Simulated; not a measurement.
# One structure, 3 elements: NaOs3, KOs3, CsOs3

Plane-wave DFT with scalar-relativistic PAW potentials, cutoff 420 eV, Γ-centred meshes chosen by cell and gap, Gaussian smearing with energies taken to zero width. Every cell was relaxed (cell and atoms) in a run of its own, within the symmetry of its start. Functional: PBE.

All members share space group Fm-3m and the same sites; only the element on one set of sites changes (Na, K, Cs). Members needn't be the stable form of their composition. Energies over the elements, where given, are against the elements' standard states in the same functional (H₂, N₂, O₂ and halogens uncorrected, Hg as a solid). The first member:

Space group Fm-3m (No. 225). a = 6.176 Å, b = 6.176 Å, c = 6.176 Å, α = 90.00°, β = 90.00°, γ = 90.00°
| atom | site | symmetry | x | y | z |
| --- | --- | --- | --- | --- | --- |
| Na | 4a | m-3m | 0.0000 | 0.0000 | 0.0000 |
| Os | 4b | m-3m | 0.5000 | 0.0000 | 0.0000 |
| Os | 8c | -43m | 0.2500 | 0.7500 | 0.7500 |

| compound | V (Å³/atom) | a (Å) | energy over elements (eV/atom) |
| --- | --- | --- | --- |
| NaOs3 | 14.72 | 6.176 | 0.965 |
| CsOs3 | 17.84 | 6.584 | 2.344 |

Problem. Predict the member with K.

Solution. V (Å³/atom) 16.22, a (Å) 6.378, energy over elements (eV/atom) 1.740. Interpolating linearly in period between Na and Cs would give 15.76 Å³/atom (2.8 % too small), with 1.425 eV/atom over the elements. Over the whole series the volume grows at each step down the group; all are metallic on the mesh; none is bound against its elements in this structure, and Na comes closest.

Spin-orbit coupling is left out, which matters for the bands of heavy elements.

Cost: 7 timed runs behind this took 2.2 to 39 s of wall time each (median 9.8 s), on one thread of various Arm Neoverse and Intel Xeon processors (where recorded). Launch command of the longest: `dft run input.yaml --threads 1 --pin off --max-ram 2560MiB --backend cpu --events-out ev --progress --plain --runs-dir out`. Some hosts were shared with other jobs. The program was a development build.
